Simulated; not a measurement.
## Is this SnGe3Te4 structure stable?

The structure comes from a generated guess, relaxed at this level; another structure or a mixture of phases may lie lower.

Computed with DFT PBE, scalar-relativistic, plane waves, PAW. Settings of the last relaxation (8-atom cell): 420 eV, 6×6×6 k points, Gaussian smearing of 0.01 eV, no spin polarisation.

```cif
data_structure
_symmetry_space_group_name_H-M 'R3m:H'
_symmetry_Int_Tables_number 160
_cell_length_a 8.6132
_cell_length_b 8.6132
_cell_length_c 11.1803
_cell_angle_alpha 90.000
_cell_angle_beta 90.000
_cell_angle_gamma 120.000
_cell_volume 718.31
loop_
_atom_site_label
_atom_site_type_symbol
_atom_site_symmetry_multiplicity
_atom_site_Wyckoff_symbol
_atom_site_fract_x
_atom_site_fract_y
_atom_site_fract_z
_atom_site_occupancy
Sn1 Sn 3 a 0.33333 0.66667 0.66819 1
Ge1 Ge 9 b 0.99993 0.49997 0.02031 1
Te1 Te 9 b 0.00582 0.50291 0.48384 1
Te2 Te 3 a 0.33333 0.66667 0.14985 1
```

Formation energies are uncorrected and refer to the elements' standard structures at the same level. The references include grey tin.

Q: These tests were run: energy against the elements; phonons at Γ. What do they show?

A:

```tsv
test	result
energy against the elements	−0.124 eV/atom
phonons at Γ	lowest optical mode 41 cm⁻¹
```

It fails none of these tests. Whether a mixture of other phases lies lower isn't tested here. Phonons away from Γ weren't computed.

Spin–orbit coupling, which can matter for Te, is left out. The reference form of Te is held partly by dispersion forces, which this level lacks. The run for the phonons used a 6×6×6 k mesh.

Wall time of the runs, where recorded: PBE single point (8 atoms), 1.6 s; PBE cell relaxation (2 runs, 8 atoms), 16 to 32 s each; PBE phonon run, 6.2 min. They ran on 4 threads of Intel Xeon 6975P-C (Granite Rapids). Launch command: `dft run input.yaml --threads 4 --pin off --max-ram 8192MiB --backend cpu --events-out ev --progress --plain --runs-dir out`. This isn't a like-for-like benchmark. The hosts were shared, and the program was a development build.
